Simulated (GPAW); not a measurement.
CeS:

```
CELL_PARAMETERS angstrom
0.00000 2.88300 2.88300
2.88300 0.00000 2.88300
2.88300 2.88300 0.00000
ATOMIC_POSITIONS crystal
Ce 0.50000 0.50000 0.50000
S 0.00000 0.00000 0.00000
```

The cell comes from a database or a generator and needn't be the stable form of this composition.

Base run:

* Program: GPAW 26.7.0
* Functional: PBE
* Potentials or basis: GPAW PAW data sets (gpaw-data 1.2.1)
* Cutoff: 600 eV
* Basis: pw
* k mesh: 6 × 6 × 6
* Occupations: gaussian, width 0.05 eV
* Spin: collinear spin, ferromagnetic start
* Starting moments: [1.0, 0.0] μB
* Hubbard terms: Ce f U = 3.5 eV

Its results: band gap on the k mesh none (metal or under the smearing width); pressure -4.1 GPa; net moment 0.92 μB per cell; site moments Ce +0.68; S -0.02 μB.

**Question.** The run is repeated on the same cell with these changes: hubbard terms from Ce f U = 3.5 eV to Ce f U = 6 eV. What comes out?

**Answer.** Band gap on the k mesh none (metal or under the smearing width); pressure -2.6 GPa; net moment 1.01 μB per cell; site moments Ce +0.78; S -0.02 μB.

Caveats: the cutoff is short for stress and forces, so pressures can be off by a GPa or more; one-centre terms of the f shell are cut off; the magnetic or orbital state may not be the lowest; spin-orbit coupling is left out, which moves the levels of the heavy elements.

Run times: of two timed runs behind this (inputs of 2 atoms), the shorter needed 2.2 min of wall time and the longer 3.2 min, on one thread of Intel Xeon Platinum 8259CL (Skylake/Cascade Lake). The hosts were shared with other jobs, which can slow a run.
